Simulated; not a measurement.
Level of theory: DFT PBE, scalar-relativistic, plane waves, PAW. All cells share a 420 eV cutoff and Γ-centred k meshes spaced at most about 0.3 Å⁻¹ (about 0.25 or finer for metals, 2π included). No spin polarisation.

Each guess is relaxed in cell and atoms at zero pressure, on a coarse mesh first where it starts far from rest and then on a converged one. The steps can't lower the symmetry of the start, but it can rise. Energies are static (0 K, no zero-point motion).

Two unrelaxed guesses for Si3P2:

A.

```yaml
crystal:
  lattice:
    - [3.97059, 0.00000, 0.00000]
    - [0.00000, 4.88457, 0.00000]
    - [0.00000, 0.00000, 5.88845]
  atoms:
    - { symbol: Si, position: [0.00000, 0.00000, 0.50000] }
    - { symbol: Si, position: [0.50000, 0.00000, 0.00000] }
    - { symbol: Si, position: [0.00000, 0.00000, 0.00000] }
    - { symbol: P, position: [0.50000, 0.50000, 0.50000] }
    - { symbol: P, position: [0.50000, 0.00000, 0.50000] }
```

B.

```yaml
crystal:
  lattice:
    - [4.43396, 0.00000, 0.00000]
    - [0.00000, 4.43396, 0.00000]
    - [0.00000, 0.00000, 8.74431]
  atoms:
    - { symbol: Si, position: [0.50000, 0.00000, 0.99028] }
    - { symbol: Si, position: [0.50000, 0.00000, 0.50438] }
    - { symbol: Si, position: [0.00000, 0.50000, 0.00438] }
    - { symbol: Si, position: [0.00000, 0.50000, 0.49028] }
    - { symbol: Si, position: [0.00000, 0.00000, 0.24017] }
    - { symbol: Si, position: [0.00000, 0.00000, 0.74017] }
    - { symbol: P, position: [0.50000, 0.50000, 0.26586] }
    - { symbol: P, position: [0.50000, 0.50000, 0.76586] }
    - { symbol: P, position: [0.00000, 0.00000, 0.99930] }
    - { symbol: P, position: [0.00000, 0.00000, 0.49930] }
```

Task: Do they relax into the same structure? If not, which is lower?

Result: No. B ends lower, by 0.37 eV/atom. A: Pmmm at 22.8 Å³/atom → P4/mmm at 20.7 Å³/atom; B: P4_2mc at 17.2 Å³/atom → P4mm at 18.9 Å³/atom. Counting P atoms around Si (those within 1.25 times the shortest such distance or 1.15 times the sum of covalent radii; a plus sign parts nearer from farther groups; the shortest distance is added where it is long for a bond; a slash parts the counts of unlike sites), the end of A has Si 2/4+8 from 3.4 Å and the end of B has Si 1+1/4. The end of A holds Si–Si nets (shortest 2.40 Å) and P–P chains (shortest 2.25 Å); in the end of B the shortest Si–Si distance is 2.61 Å, near bonding range too and the shortest P–P distance is 3.80 Å. End of A. Conventional cell: a = 4.804 Å, c = 4.491 Å. Around Si on a site of symmetry mmm lie 2 P at 2.40 Å and 2 Si at 2.40 Å; Si on a site of symmetry 4/mmm is surrounded by 4 Si at 2.40 Å; P on its first site has 2 P at 2.25 Å; 1 more site not described. End of B. Conventional cell: a = 4.365 Å, c = 4.963 Å. Si on a site of symmetry 2mm has 4 P at 2.38–2.52 Å, 2 Si at 2.61 Å and 4 Si at 3.09 Å; Si on a site of symmetry 4mm has 1 P at 2.28 Å, 4 Si at 2.61 Å and 1 P at 2.69 Å; around P on its first site lie 4 Si at 2.38 Å; 1 more site not described.

Ends held by symmetry can be saddle points. Neither end is the lowest form computed: that has space group P-4m2 (No. 115) and lies 91 meV/atom below the better end. Even the lowest of the cells shown lies +0.39 eV/atom against the elements. Some candidate types were left out of the draw beforehand, so a known form may be missing.
